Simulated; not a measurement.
**Computed properties of GaBi**

```
CELL_PARAMETERS angstrom
0.00000 3.22637 3.22637
3.22637 0.00000 3.22637
3.22637 3.22637 0.00000
ATOMIC_POSITIONS crystal
Ga 0.00000 0.00000 0.00000
Bi 0.25000 0.25000 0.25000
```

Atom numbers follow the list: Ga1, Bi2.

Conventional cell: a = 6.453 Å, b = 6.453 Å, c = 6.453 Å, α = 90.00°, β = 90.00°, γ = 90.00°. Ga (atom 1) is surrounded by 4 Bi at 2.79 Å. Bi (atom 2) is surrounded by 4 Ga at 2.79 Å.

The structure comes from a relaxation in the same program, started in the zincblende type, and has space group F-43m. Whether it is a known phase or the ground state wasn't checked.

No spin–orbit coupling, which matters for the heavy atoms here.

Methods: DFT, PBE, all-electron LAPW, scalar-relativistic; DFT, PBE, PAW with the program's default frozen-core files, scalar-relativistic.

For LAPW: a Γ-centred 10×10×10 k mesh, Fermi–Dirac smearing of 0.03 eV, basis error target 0.5 meV/atom, no spin polarisation. PAW takes a cutoff of 420 eV at this cell. The runs share mesh, smearing and spin set-up. Values come from LAPW unless marked.

```json
{"Volume per atom": "33.58 Å³", "Pressure at this cell": "0.01 GPa"}
```

Question: Band gap: what does the calculation give?

Answer: None at this level of theory (metallic, semimetallic, or a small gap that the functional closes).

Question: Predict this quantity. Bader charges (from the PAW run).

Answer: Ga1 +0.20, Bi2 -0.20 e.

Question: Density of states at the Fermi level (0.2 eV bin): what does the calculation give?

Answer: 0.17 states/eV per cell.

Question: Löwdin charges (with 0.04 e of the cell spilling out of the atomic basis, so their sizes and signs hang on that basis): what does the calculation give?

Answer: Ga1 -0.23, Bi2 0.26 e.

Run times: of two timed runs behind this (inputs of 2 atoms), the shorter took 29 s of wall time and the longer 50 s, on one thread (processor not recorded). The program was a development build.
